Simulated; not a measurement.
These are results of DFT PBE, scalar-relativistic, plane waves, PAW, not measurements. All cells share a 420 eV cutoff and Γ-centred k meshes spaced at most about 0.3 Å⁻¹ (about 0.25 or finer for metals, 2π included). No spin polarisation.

Temperature and zero-point effects are left out.

Two relaxed structures of Be4Se:

A. Space group P-4m2 (No. 115), tetragonal, a = 4.235 Å, c = 5.351 Å. Be has 4 Be at 2.09–2.20 Å and 1 Se at 2.16 Å; around Se lie 4 Be at 2.16 Å.

B. Space group Cmmm (No. 65), orthorhombic, a = 5.356 Å, b = 6.718 Å, c = 3.458 Å. Be on a site of symmetry 2mm has 1 Be at 1.92 Å, 4 Be at 2.25 Å and 2 Se at 2.44 Å; Be on a site of symmetry m2m is surrounded by 5 Be at 2.12–2.25 Å, 1 Se at 2.30 Å and 2 Se at 2.88 Å; around Se lie 2 Be at 2.30 Å, 4 Be at 2.44 Å and 4 Be at 2.88 Å.

Task: Which form is favoured at zero pressure, and by what margin per atom?

Result: B is lower, by 112 meV/atom. A has space group P-4m2 (No. 115), 19.2 Å³/atom and a gap of 0.25 eV on its mesh; B has space group Cmmm (No. 65), 12.4 Å³/atom and no gap. Counting Be atoms around Se (those within 1.25 times the shortest such distance or 1.15 times the sum of covalent radii, 1.27 where that leaves under three), A has Se 4 and B has Se 6. The denser one is the lower, and pressure would at first widen the difference. Even the lower one lies +0.47 eV/atom against the reference forms of the elements (uncorrected), so neither is stable at this level. Both come from invented guesses. Shaken at random and relaxed again, A falls into a cell with space group C222_1 (No. 20), 0.31 eV/atom lower and the lowest form computed, so it is a saddle point or a shallow minimum.

Kohn–Sham gaps at this level usually fall short of measured ones. Cells without such a test can be saddle points. Some structure types and database cells were kept out of the candidates from the start, so a known form may be missing.
